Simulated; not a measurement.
Crystal: PtRh.

```xyz
2
Lattice="0.0000 2.4349 2.4349 2.4349 0.0000 2.4349 2.4349 2.4349 0.0000" Properties=species:S:1:pos:R:3 pbc="T T T"
Rh    2.4349    2.4349    2.4349
Pt    0.0000    0.0000    0.0000
```

The cell was built by a generator and needn't be a form met in nature.

* Program: an electronic-structure code
* Task: relaxation of cell and atoms
* Functional: PBE
* Dispersion: D3(BJ)
* Potentials or basis: built-in PAW
* Cutoff: 420 eV (not typed: the program's choice for these potentials)
* k mesh: 9 × 9 × 9
* Occupations: fermi-dirac, width 0.05 eV
* Spin: no spin polarisation

At the start: volume 14.44 Å³/atom.

Task: How do energy, volume and symmetry change on relaxing?

Result: It ends after 5 steps and the volume is 16.75 Å³/atom (+16.0 %); space group Fm-3m (No. 225, to 0.05 Å).

The path:
```csv
step,energy change (eV),largest force (eV/Å),volume (Å³)
1,0.0000,0.0000,28.87
2,-0.5430,0.0000,33.30
3,-0.5436,0.0000,33.45
4,-0.5437,0.0000,33.50
5,-0.5466,0.0000,33.50
```

Final structure:
```xyz
2
Lattice="0.0000 2.5586 2.5586 2.5586 0.0000 2.5586 2.5586 2.5586 0.0000" Properties=species:S:1:pos:R:3 pbc="T T T"
Rh    2.5586    2.5586    2.5586
Pt    0.0000    0.0000    0.0000
```

Caveat: the volume moved by over 15 %; the plane-wave basis is chosen anew once the cell has moved, so the energies of steps on either side of that aren't comparable; pairwise dispersion overbinds metals, which lowers pressure and volume.

Cost: the PBE+D3(BJ) cell relaxation behind this (2 atoms in its input) took 3.4 s (wall time) on 2 threads of Arm Neoverse V2, with a peak memory of 0.31 GiB. The command was `dft run input.yaml --threads 2 --pin off --max-ram 5632MiB --backend cpu --events-out ev --progress --plain --runs-dir out`. The host was shared, so the time is rough. The program was a development build.
